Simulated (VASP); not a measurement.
# Y: self-consistent run

Y, I4/mmm (no. 139), 1 atom in the cell. PBE; PAW potentials Y_sv (PBE set).

What the run is for: energy.

## Input

INCAR:
```
GGA = PE ; ISMEAR = 1
SIGMA = 0.05 ; LWAVE = False
LCHARG = False ; ISIF = 2
PREC = Accurate ; LASPH = True
LREAL = False ; ALGO = Normal
EDIFF = 1E-8 ; NELM = 120
GGA_COMPAT = False ; ENCUT = 600
NBANDS = 24 ; ADDGRID = False
```

KPOINTS:
```
Automatic mesh
0
Gamma
  18 18 18
  0 0 0
```

POSCAR:
```
Y
1.0
    0.0000000000      2.5519910612      2.5775109718
    2.5519910612      0.0000000000      2.5775109718
    2.5519910612      2.5519910612      0.0000000000
Y
1
Direct
    0.0000000000      0.0000000000      0.0000000000
```

Commands:
```
cat potpaw_PBE.64/Y_sv/POTCAR > POTCAR
mpirun -np 1 vasp_std > vasp.out
```

## Result

- Pressure (GPa): -1.42
- Gap on the mesh (eV): 0.000
- Fermi level (eV): 2.947

VASP 6.6.1 took 520 s on 1 core (AMD EPYC 7R43 (Zen 3)), a shared host.
